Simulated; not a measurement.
**What DFT gives for TePd**

```
CELL_PARAMETERS angstrom
4.21402 0.00000 0.00000
-2.10701 3.64945 0.00000
0.00000 0.00000 6.82275
ATOMIC_POSITIONS crystal
Pd 0.00000 0.00000 0.00000
Pd 0.00000 0.00000 0.50000
Te 0.33330 0.66670 0.25000
Te 0.66660 0.33330 0.75000
```

The numbers come from plane-wave PAW DFT: PBE, spin-orbit coupling, 420 eV, 9×9×5 Γ-centred k points, fermi-dirac occupations (width 0.1 eV). Nothing was relaxed.

The state carries no moments; the state need not be the lowest.

Is it stable against the elements?

-0.12 eV an atom against the elements' usual phases (free molecules for gases, crystals otherwise, with no correction for O₂ or N₂), so it is bound against them; other compounds may still compete. Relaxing would lower it.

Are the atoms at rest?

The forces vanish by the symmetry of the sites.

What does the stress say?

The pressure is -9.7 GPa (compression positive), so with the atoms held at these fractions the cell would first shrink. The principal stresses -12.9, -8.1, -8.1 GPa differ, so its shape would change too.

Give the Bader charges.

Bader charges in e: Te +0.05, Pd -0.05. In the mean Te gives up most and Pd takes most.

What happens at the Fermi level?

It is a metal, with about 2.6 states/eV a cell as the mean within 0.25 eV of the Fermi level, mostly Te p (59 %) and Pd d (35 %).

Origin: a known structure type with other elements, at an estimated volume, so it need not be a known compound. Caveats: the SCF threshold is loose for a stress.

Time and hardware: the run behind this (4 atoms in its input) took 3 min (wall time) on 2 threads (processor not recorded). The program was a development build.
